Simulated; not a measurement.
Molecular dynamics on a 2×2×1 supercell (16 atoms) of InGaAs2 (ordering on zincblende), relaxed with r2SCAN. Forces come from PBEsol in a plane-wave code: Langevin thermostat and barostat (NPT), 1700 K, steps of 1 fs. Classical nuclei, no spin polarisation; a few dozen steps show the first response, not equilibrium. The structure comes from a prototype and may be hypothetical.

```yaml
crystal:
  lattice:
    - [8.3119605186, 0.0, 0.0]
    - [0.0, 8.3119605186, 0.0]
    - [0.0, 0.0, 5.9135166472]
  atoms:
    - { symbol: Ga, position: [0.0, 0.0, 0.0] }
    - { symbol: As, position: [0.0, 0.25, 0.2300713556] }
    - { symbol: In, position: [0.25, 0.25, 0.5] }
    - { symbol: As, position: [0.25, 0.0, 0.7699286444] }
    - { symbol: Ga, position: [0.0, 0.5, 0.0] }
    - { symbol: As, position: [0.0, 0.75, 0.2300713556] }
    - { symbol: In, position: [0.25, 0.75, 0.5] }
    - { symbol: As, position: [0.25, 0.5, 0.7699286444] }
    - { symbol: Ga, position: [0.5, 0.0, 0.0] }
    - { symbol: As, position: [0.5, 0.25, 0.2300713556] }
    - { symbol: In, position: [0.75, 0.25, 0.5] }
    - { symbol: As, position: [0.75, 0.0, 0.7699286444] }
    - { symbol: Ga, position: [0.5, 0.5, 0.0] }
    - { symbol: As, position: [0.5, 0.75, 0.2300713556] }
    - { symbol: In, position: [0.75, 0.75, 0.5] }
    - { symbol: As, position: [0.75, 0.5, 0.7699286444] }
kpoints:
  mp_grid: { grid: [2, 2, 2] }
hamiltonian:
  xc: pbesol
scf:
  occupations: { method: fermi_dirac, width: 0.146 }
md:
  ensemble: npt_langevin
  temperature: 1700
  timestep: 1.0
  n_steps: 40
  initial_velocities: maxwell_boltzmann
  seed: 4558
```

Run as `dft run input.yaml --threads 4 --pin off --max-ram 3686MiB --backend cpu --events-out ev --progress --plain --runs-dir out`.

Problem. What wall time did it need on 4 threads of Arm Neoverse V1, with other jobs on the host, load about 0.9 per core, and what peak of host memory did it reach?

Solution. About 5.3 min, with a peak of 1.9 GiB.

```tsv
step	t (fs)	T (K)	free energy F from step 0 (meV/atom)	kinetic energy (meV/atom)	pressure (GPa)	volume (Å³/atom)	largest force (eV/Å)
0	0	1594	0.0	206.0	0.84	25.53	0.03
1	1	1588	0.3	205.3	0.84	25.53	0.17
2	2	1551	1.1	200.5	0.84	25.53	0.33
3	3	1440	2.4	186.1	0.81	25.53	0.49
4	4	1490	4.2	192.7	0.87	25.52	0.64
5	5	1480	6.5	191.3	0.91	25.52	0.79
6	6	1409	9.3	182.1	0.93	25.51	0.94
7	7	1317	12.3	170.2	0.95	25.50	1.08
8	8	1264	15.7	163.4	1.00	25.48	1.21
9	9	1221	19.3	157.9	1.04	25.48	1.34
10	10	1191	23.2	154.0	1.09	25.47	1.46
11	11	1151	27.3	148.8	1.13	25.47	1.58
12	12	1102	31.7	142.4	1.16	25.47	1.69
13	13	1104	36.3	142.7	1.20	25.48	1.79
14	14	1044	41.0	135.0	1.20	25.49	1.88
15	15	1003	45.8	129.7	1.22	25.50	1.96
16	16	938	50.6	121.3	1.20	25.52	2.03
17	17	911	55.4	117.8	1.20	25.54	2.10
18	18	885	60.2	114.4	1.18	25.56	2.15
19	19	885	64.9	114.3	1.17	25.59	2.20
20	20	822	69.6	106.3	1.12	25.63	2.24
21	21	835	74.4	107.9	1.09	25.67	2.28
22	22	743	79.0	96.0	1.01	25.71	2.31
23	23	720	83.5	93.1	0.97	25.74	2.35
24	24	665	87.8	86.0	0.92	25.77	2.38
25	25	701	92.0	90.6	0.93	25.80	2.41
26	26	708	96.1	91.5	0.94	25.82	2.43
27	27	656	100.3	84.7	0.91	25.84	2.45
28	28	725	104.5	93.7	0.95	25.86	2.47
29	29	614	108.4	79.4	0.90	25.87	2.49
30	30	721	112.0	93.2	0.97	25.88	2.50
31	31	716	115.6	92.5	0.97	25.90	2.54
32	32	699	118.9	90.4	0.95	25.91	2.58
33	33	655	121.8	84.7	0.92	25.93	2.62
34	34	617	124.5	79.8	0.88	25.94	2.65
35	35	638	127.0	82.5	0.85	25.97	2.68
36	36	649	129.3	84.0	0.82	25.99	2.69
37	37	605	131.3	78.2	0.75	26.02	2.71
38	38	613	132.9	79.3	0.69	26.05	2.72
39	39	609	134.5	78.7	0.65	26.08	2.73
40	40	620	136.0	80.1	0.60	26.10	2.75
```

The temperature starts at 1594 K, is lowest at step 37 (605 K, 37 fs) and ends at 620 K. The thermostat hasn't had time to restore it. The atoms start on their lattice sites with kinetic energy alone, so much of it first passes into potential energy.

Positions (Å) and forces (eV/Å) at step 40:
```
cell (Å): 8.373 0.000 0.000; 0.000 8.373 0.000; 0.000 0.000 5.957
Ga   0.113   0.054  -0.211    -0.191  -0.100   1.789
As  -0.003   1.986   1.503    -0.338   0.295  -1.075
In   2.102   2.014   2.921    -0.371   0.933   1.011
As   2.114   0.014   4.530     1.201  -0.239   0.115
Ga   0.152   4.154   0.132    -1.791   0.302   1.128
As  -0.123   6.423   1.510     1.861  -0.399  -1.235
In   2.142   6.270   2.974    -0.070  -0.387  -0.262
As   2.107   4.278   4.902    -0.175  -0.054  -2.748
Ga   4.181  -0.026   0.071     0.160   0.617   0.150
As   4.084   2.323   1.419     1.202  -2.052   0.463
In   6.239   2.000   3.012    -0.137   0.520   0.382
As   6.384  -0.045   4.732    -1.407   0.105  -0.999
Ga   4.168   3.976  -0.159     1.776   1.638   0.017
As   4.338   6.253   1.353    -1.864  -0.336  -0.578
In   6.225   6.233   2.922     0.166   0.891   1.186
As   6.364   4.337   4.566    -0.023  -1.732   0.656
```
